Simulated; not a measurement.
## zincblende-structured ThAs

Computed with an electronic-structure code (plane waves, PAW, 420 eV cutoff): LDA, scalar-relativistic, no spin polarisation, Γ-centred 8×8×8 mesh, 0.05 eV Gaussian smearing. The datasets are the program's generated set soft_2.

Space group F-43m (No. 216). a = 6.510 Å, b = 6.510 Å, c = 6.510 Å, α = 90.00°, β = 90.00°, γ = 90.00°
| atom | site | symmetry | x | y | z |
| --- | --- | --- | --- | --- | --- |
| Th | 4a | -43m | 0.0000 | 0.0000 | 0.0000 |
| As | 4d | -43m | 0.2500 | 0.2500 | 0.7500 |

This is a trial structure; measured cells of the compound in the Crystallography Open Database are in space group Fm-3m (rock salt).

The cell above was scaled in volume, its shape and atoms being fixed by the lattice's symmetry. Energies are counted from the cell above.

Cell and atoms are those of this level's equilibrium.

```tsv
V (Å³/atom)	ΔE (meV/atom)	P from the stress (GPa)
33.112	12.74	3.06
33.802	3.08	1.45
34.492	0.00	0.00
35.182	2.87	-1.31
35.871	11.12	-2.50
```

Task: Do the energies and the pressures agree? Compare −ΔE/ΔV between neighbouring points (1 meV/Å³ = 0.1602 GPa) with the mean of their pressures.

Result: 
```json
{"interval (Å³/atom)": "33.11 to 33.80", "−ΔE/ΔV (GPa)": "2.2", "mean P (GPa)": "2.3"}
{"interval (Å³/atom)": "33.80 to 34.49", "−ΔE/ΔV (GPa)": "0.7", "mean P (GPa)": "0.7"}
{"interval (Å³/atom)": "34.49 to 35.18", "−ΔE/ΔV (GPa)": "-0.7", "mean P (GPa)": "-0.7"}
{"interval (Å³/atom)": "35.18 to 35.87", "−ΔE/ΔV (GPa)": "-1.9", "mean P (GPa)": "-1.9"}
```
They differ by 0.01 GPa at most.

Task: What do the two routes give for V0, B0 and B0′?

Result: A third-order Birch–Murnaghan fit of the energies: V0 = 34.49 Å³/atom, B0 = 69 GPa, B0′ = 4.0. A polynomial of P in ln V, with B = −dP/d ln V at P = 0: V0 = 34.49 Å³/atom, B0 = 69 GPa, B0′ = 4.1.

B0·V0 = 69.0 GPa × 34.49 Å³ = 14.86 eV/atom sets the scale: near the minimum ΔE ≈ ½ B0 V0 x², with x = V/V0 − 1, and a pressure of 0.7 GPa squeezes the volume by about 1 %. At the ends of the curve: x = −4.0 % predicts 11.9 meV/atom and the run gives 12.7; x = +4.0 % predicts 11.9 meV/atom and the run gives 11.1. The lopsidedness is anharmonic: atoms resist being pushed together more than being pulled apart.

For elements this heavy, spin–orbit coupling would shift levels and gaps; it isn't included here. The cell is a metal with an odd number of electrons, and spin polarisation wasn't tried.

Cost: 5 of the runs behind this (LDA single point; inputs of 2 atoms) took 1.7 to 10 s of wall time each (median 1.8 s), on 4 threads of Arm Neoverse N1. Launch command: `dft run input.yaml --threads 4 --pin off --max-ram 4096MiB --backend cpu --events-out ev --progress --plain --runs-dir out`. The hosts were shared, and the program was a development build.
